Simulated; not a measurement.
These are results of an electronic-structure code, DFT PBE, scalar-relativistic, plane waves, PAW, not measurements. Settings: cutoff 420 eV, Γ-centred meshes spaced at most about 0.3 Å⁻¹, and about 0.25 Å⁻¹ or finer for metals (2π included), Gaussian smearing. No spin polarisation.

Temperature and zero-point effects are left out.

Compare these two cells of In4PtSe, each relaxed at this level.

A.

```cif
data_structure
_symmetry_space_group_name_H-M 'P-3m1'
_symmetry_Int_Tables_number 164
_cell_length_a 4.0129
_cell_length_b 4.0129
_cell_length_c 11.2907
_cell_angle_alpha 90.000
_cell_angle_beta 90.000
_cell_angle_gamma 120.000
_cell_volume 157.46
loop_
_atom_site_label
_atom_site_type_symbol
_atom_site_symmetry_multiplicity
_atom_site_Wyckoff_symbol
_atom_site_fract_x
_atom_site_fract_y
_atom_site_fract_z
_atom_site_occupancy
In1 In 2 d 0.66667 0.33333 0.87032 1
In2 In 2 d 0.33333 0.66667 0.66138 1
Pt1 Pt 1 a 0.00000 0.00000 0.00000 1
Se1 Se 1 b 0.00000 0.00000 0.50000 1
```

B.

```cif
data_structure
_symmetry_space_group_name_H-M 'P-6m2'
_symmetry_Int_Tables_number 187
_cell_length_a 3.8672
_cell_length_b 3.8672
_cell_length_c 11.9207
_cell_angle_alpha 90.000
_cell_angle_beta 90.000
_cell_angle_gamma 120.000
_cell_volume 154.39
loop_
_atom_site_label
_atom_site_type_symbol
_atom_site_symmetry_multiplicity
_atom_site_Wyckoff_symbol
_atom_site_fract_x
_atom_site_fract_y
_atom_site_fract_z
_atom_site_occupancy
In1 In 2 i 0.66667 0.33333 0.13666 1
In2 In 2 h 0.33333 0.66667 0.34070 1
Pt1 Pt 1 a 0.00000 0.00000 0.00000 1
Se1 Se 1 b 0.00000 0.00000 0.50000 1
```

Task: Which would you expect to be lower, and how large is the difference?

Result: A is lower, by 24 meV/atom. A has space group P-3m1 (No. 164), 26.2 Å³/atom and no gap on its mesh; B has space group P-6m2 (No. 187), 25.7 Å³/atom and no gap. Counting In or Pt atoms around Se (for each partner element, those within 1.25 times its shortest distance or 1.15 times the sum of covalent radii, where it is the nearest in units of that sum or under 1.3), A and B both have Se 6. Both come from invented guesses. The lowest form computed isn't among them: it has space group P4/mmm (No. 123), 26.6 Å³/atom and lies 8 meV/atom below the best shown.

The k mesh leaves some 4 meV/atom of noise in the energy of each metallic cell. These runs have no spin–orbit coupling, which can matter for Pt. Cells relaxed within their symmetry can be saddle points. Some candidate types were left out of the draw beforehand, so a known form may be missing.
